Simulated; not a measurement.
SnSSe as a Janus 1T monolayer, relaxed with r2SCAN: 4 runs in a plane-wave code, each a construction of maximally localised Wannier functions. In-plane lattice: a = 3.754 Å, b = 3.754 Å, γ = 120.0°; thickness between the outer nuclei 3.03 Å. Sn is surrounded by 3 S at 2.60 Å and 3 Se at 2.69 Å; S is surrounded by 3 Sn at 2.60 Å; Se is surrounded by 3 Sn at 2.69 Å. All values are calculated for a non-magnetic cell, which may be hypothetical.

```
Sn S Se
1.0
     3.75362    0.00000    0.00000
    -1.87681    3.25073    0.00000
     0.00000    0.00000   29.87648
Sn S Se
1 1 1
Direct
  0.00000 0.00000 0.30294
  0.33333 0.66667 0.35117
  0.66667 0.33333 0.24961
```
Periodic in the plane only; c spans the vacuum.

Windows count from the top of the filled bands; a dash means that no such window was set (without an outer window there is no disentanglement).

| functional | SCF mesh | trial orbitals | functions | mesh | window (eV) | frozen (eV) | Ω total (Å²) | Ω invariant (Å²) | largest spread (Å²) | least projectability | interpolation miss of the model's filled bands (eV, to the nearest computed level) |
| --- | --- | --- | --- | --- | --- | --- | --- | --- | --- | --- | --- |
| PBE | 6×6×1 | S s, S p, Se s, Se p | 8 | 6×6×1 | – | – | 13.70 | 12.23 | 1.90 | 0.60 | 0.050 |
| PBE | 6×6×1 | S s, S p, Se s, Se p | 8 | 12×12×1 | – | – | 14.43 | 13.04 | 2.04 | 0.60 | 0.003 |
| r2SCAN | 6×6×1 | S s, S p, Se s, Se p | 8 | 6×6×1 | – | – | 13.27 | 11.82 | 1.83 | 0.62 | 0.041 |
| PBE+SOC | 6×6×1 | S s, S p, Se s, Se p | 16 | 6×6×1 | – | – | 27.43 | 24.48 | 1.90 | 0.60 | – |

For S s, S p, Se s, Se p with PBE the spread goes 13.70 Å² (6×6×1), 14.43 Å² (12×12×1): finite differences on a coarse mesh understate it.

Only the levels marked +SOC include spin-orbit coupling.

Cost: 4 timed runs behind this (inputs of 3 atoms) needed 15 to 28 s of wall time each, on one NVIDIA H100 GPU, with 2 threads of AMD EPYC 7R13 (Zen 3). The hosts were shared, so the times are rough. The program was a development build.
